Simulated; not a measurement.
## perovskite-structured BaPaO3, explained

Level of theory: DFT, PBE, scalar-relativistic, collinear spin; plane waves to 420 eV with PAW datasets, 6×6×6 k-mesh, Gaussian smearing of 0.05 eV; PAW files: the program's generated set soft_2.

The start was a prototype's sites filled with these elements, not a measured cell. The ideal cubic cell shuts out tilts of the octahedra, which such structures often take.

The relaxed structure (symmetry read at 0.01 Å). It takes space group Pm-3m (No. 221, cubic). The conventional cell has a = 4.501 Å, b = 4.501 Å, c = 4.501 Å, α = 90.00°, β = 90.00°, γ = 90.00°. Ba (site symmetry m-3m) has 12 O at 3.18 Å as nearest neighbours. Pa (site symmetry m-3m) has 6 O at 2.25 Å as nearest neighbours. O (site symmetry 4/mmm) is surrounded by 2 Pa at 2.25 Å. (Neighbours are counted to 15 % beyond the shortest distance.)

Task: Should it be a metal or an insulator?

Result: Formal charges Ba²⁺, Pa⁴⁺, O²⁻ leave Pa⁴⁺ with an open 5f¹ shell. The run still finds no gap: within 0.1 eV of the Fermi level the projected states are 90 % Pa 5f.

Task: What moment should the f shell carry?

Result: Hund's first rule gives Pa⁴⁺ with 1 f electron 1 unpaired spin, a spin moment of 1 μB; the run has 0.65 μB on Pa (atomic spheres) and 1.98 f electrons on orthogonalised orbitals. The cell's whole moment is 0.98 μB for each Pa, so the spin is fully polarised, and the shortfall is spin outside the integration region. Without spin–orbit coupling the orbital moment, which opposes the spin in such a shell (free ion: L = 3 beside 2S = 1), is missing, so this isn't the moment that neutrons would see.

Task: How ionic is it?

Result: Bader charges against formal ones: Ba +1.49 (+2), Pa +2.51 (+4), O −1.33 (−2). The cations give up 67 % of the formal charge; Bader charges stay under formal ones because the anions' density reaches into the cations' basins.

Task: How stiff is it, in energy terms?

Result: B0·V0 = 113.7 GPa × 18.25 Å³ = 12.95 eV/atom sets the scale: near the minimum ΔE ≈ ½ B0 V0 x², with x = V/V0 − 1, and a pressure of 1.1 GPa squeezes the volume by about 1 %. At the ends of the curve: x = −5.5 % predicts 19.7 meV/atom and the run gives 21.7; x = +10.0 % predicts 64.5 meV/atom and the run gives 54.7. Compression costs more and expansion less than the parabola says, since the crystal stiffens as it shrinks; B0′ measures that.

All results together:

- Volume: 18.24 Å³/atom
- Band gap: zero (metallic)
- Density of states at the Fermi level: about 0.06 states/(eV·atom) (so small a value isn't resolved on this mesh)
- Magnetic state: ferromagnetic
- Site spin moments: Pa 0.65 μB
- Spin moment of the cell: 0.98 μB
- Bader charges: Ba 1.49; Pa 2.51; O -1.33 e
- f electrons (orthogonalised atomic orbitals): Pa 1.98
- Formation energy from the elements (0 K, uncorrected): -3.14 eV/atom
- Bulk modulus (Birch–Murnaghan): 114 GPa
- Pressure derivative B0′: 4.1

Semilocal functionals without a Hubbard U often give a metal, as here, for f-electron compounds that are insulators. Scalar-relativistic only: spin–orbit splittings of the heavy atoms' levels are missing. Site moments are of spin, integrated over atomic spheres.

Timing: 8 of the runs behind this (inputs of 5 atoms) needed 10 to 31 s of wall time each (median 12 s), on 4 threads (processor not recorded). The program was a development build.
